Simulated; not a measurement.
Mo3S4 — electric field gradients

The cell is a structure deposited in the COD whose atoms were relaxed with PBE, the cell held.

```cif
data_Mo3S4
_symmetry_space_group_name_H-M 'R-3:H'
_symmetry_Int_Tables_number 148
_cell_length_a 9.2000
_cell_length_b 9.2000
_cell_length_c 10.8800
_cell_angle_alpha 90.000
_cell_angle_beta 90.000
_cell_angle_gamma 120.000
loop_
_atom_site_label
_atom_site_type_symbol
_atom_site_symmetry_multiplicity
_atom_site_Wyckoff_symbol
_atom_site_fract_x
_atom_site_fract_y
_atom_site_fract_z
Mo Mo 18 f 0.8225 0.8385 0.3894
S7 S 6 c 0.0000 0.0000 0.2194
S9 S 18 f 0.9690 0.6825 0.4182
```

One atom of each set is listed; the run and its k-mesh use a cell of 14 atoms with edges of 6.43, 6.43, 6.43 Å.

All values are calculated (DFT, PBEsol, plane waves and PAW, scalar-relativistic, 420 eV cutoff, Γ-centred 6×6×6 k-points, Fermi–Dirac smearing 0.05 eV), not measured.

C_Q = eQV_zz/h, which is 24.18 MHz for Q = 1 b and V_zz = 10²¹ V/m²; η = (V_xx − V_yy)/V_zz.

⁹⁵Mo: I = 5/2, Q = -22.00 mb; ³³S: I = 3/2, Q = -69.40 mb. Nuclear quadrupole moments: year-2017 set (Pyykkö).

(1) Give the quadrupolar parameters of the distinct sites.

## Answers

(1) 

```csv
site,atoms,first shell,V_zz (10²¹ V/m²),η,C_Q (MHz)
Mo,6,5 S at 2.42–2.45 Å; also 2 Mo at 2.71 Å,2.40,0.62,-1.28
S7,2,3 Mo at 2.42 Å,-1.32,0.00,2.21
S9,6,4 Mo at 2.42–2.45 Å,-4.09,0.92,6.86
```

An axis of threefold or higher order runs through S7, so V_zz lies along it and η is zero.

The largest force is 0.3 eV/Å, so the atoms aren't at the calculated equilibrium and relaxing them would move these values. The run finds no gap above 0.1 eV (a metal, or nearly one), so the gradients can move by 10 % or more with the k-mesh. Without spin–orbit coupling (the program notes it for Mo) the gradients can shift by some per cent, and by up to a factor of two, as the program warns.

Hardware: 4 threads of Intel Xeon Platinum 8259CL CPU @ 2.50GHz (Skylake/Cascade Lake) (x86_64; 16 cores open to the job, memory cap 8.0 GiB, no GPU), a shared host with a load of 0.7 a core. Wall time 26 s, CPU time 91 s, peak memory 1.2 GiB.
